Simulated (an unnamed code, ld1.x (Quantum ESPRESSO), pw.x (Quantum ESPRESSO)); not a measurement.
# Equation-of-state test of one ultrasoft potential (Nd (Z = 60))

ld1.x (Quantum ESPRESSO) 7.5 input, shortened:

```
&input
   title='Nd', zed=60., rel=1, dft='PBE', iswitch=3,
   config='[Xe] 4f4 5d0 6s2 6p0'
 /
 &inputp
   pseudotype=3, tm=.true., lloc=-2, rcloc=3.25,
   nlcc=.false.,
   which_augfun='PSQ', rmatch_augfun_nc=.true.
 /
8
5S  1  0   2.00   0.00  2.50  3.04  0.0
6S  2  0   2.00   0.00  2.50  3.04  0.0
5P  2  1   6.00   0.00  2.25  2.70  0.0
6P  3  1   0.00   0.00  2.25  2.70  0.0
5D  3  2   0.00   0.00  2.50  3.35  0.0
5D  3  2   0.00   3.70  2.50  3.35  0.0
4F  4  3   4.00   0.00  1.45  1.80  0.0
4F  4  3   0.00   1.45  1.45  1.80  0.0
 &test
   configts(1)='4f4 5s2 5p6 5d0 6s2 6p0'
 /
```

Crystal test: fcc Nd in pw.x 7.5, no spin, 12³ k-points, Fermi–Dirac smearing 0.01 Ry, cutoffs 85/680 Ry. The lattice is a test structure that the element need not adopt, and mesh and smearing are coarse. Spin polarisation and strong correlation are left out, which matters for this element.

pw.x input:

```
&control
  calculation='scf', prefix='x', pseudo_dir='./', outdir='./tmp', tstress=.true., disk_io='none'
/
&system
  ibrav=0, nat=1, ntyp=1, ecutwfc=85, ecutrho=680, nbnd=15,
  occupations='smearing', smearing='fd', degauss=0.01
/
&electrons
  conv_thr=1e-09, mixing_beta=0.4, electron_maxstep=70
/
ATOMIC_SPECIES
Nd 1.0 Nd.UPF
CELL_PARAMETERS angstrom
  0.00000000 2.29845517 2.29845517
  2.29845517 0.00000000 2.29845517
  2.29845517 2.29845517 0.00000000
ATOMIC_POSITIONS crystal
Nd 0.0000 0.0000 0.0000
K_POINTS automatic
12 12 12 0 0 0
```

```bash
pw.x < Nd.scf.in > Nd.scf.out
```

Q: How does the run end?

A: It converges; the pressure is 12.10 GPa against 0.02 GPa from all-electron LAPW. The largest radius (3.35 bohr) exceeds half the bond length (3.07 bohr), so the spheres overlap, which is one possible source of error among others. This is a poor potential for the solid. Atomic configuration tests: test run stopped at test 1 of 7 (negative rho). The log shows:

```
     scf convergence threshold =      1.0E-09
     Exchange-correlation= PBE
     number of k points=    72  Fermi-Dirac smearing, width (Ry)=  0.0100
     iteration #  1     ecut=    85.00 Ry     beta= 0.40
     total energy              =    -111.57696875 Ry
     estimated scf accuracy    <       5.46891146 Ry
     iteration #  2     ecut=    85.00 Ry     beta= 0.40
     total energy              =    -113.74919690 Ry
     estimated scf accuracy    <       9.41520718 Ry
     iteration #  3     ecut=    85.00 Ry     beta= 0.40
     total energy              =    -113.31790063 Ry
     estimated scf accuracy    <       1.90181917 Ry
     iteration #  4     ecut=    85.00 Ry     beta= 0.40
     total energy              =    -113.68817741 Ry
     estimated scf accuracy    <       3.80862989 Ry
     [... 16 iterations left out ...]
     iteration # 21     ecut=    85.00 Ry     beta= 0.40
     total energy              =    -113.90031650 Ry
     estimated scf accuracy    <          5.3E-09 Ry
     iteration # 22     ecut=    85.00 Ry     beta= 0.40
     total energy              =    -113.90031650 Ry
     estimated scf accuracy    <          1.4E-09 Ry
     iteration # 23     ecut=    85.00 Ry     beta= 0.40
     total energy              =    -113.90031650 Ry
     estimated scf accuracy    <          1.0E-09 Ry
     iteration # 24     ecut=    85.00 Ry     beta= 0.40
     the Fermi energy is    17.3033 ev
!    total energy              =    -113.90031650 Ry
     estimated scf accuracy    <          2.0E-10 Ry
     smearing contrib. (-TS)   =      -0.04539794 Ry
     The total energy is F=E-TS. E is the sum of the following terms:
     one-electron contribution =     -15.19452615 Ry
     hartree contribution      =      18.82925946 Ry
     xc contribution           =     -14.04276001 Ry
     ewald contribution        =    -103.44689186 Ry
     convergence has been achieved in  24 iterations
          total   stress  (Ry/bohr**3)                   (kbar)     P=      120.98
     Message from routine punch:
     Nothing written, as per user request (disk_io='none')
```

Time and hardware: one of the runs behind this took 1.3 s of wall time on one thread of Arm Neoverse V2. The host was shared with other jobs, which can slow a run.
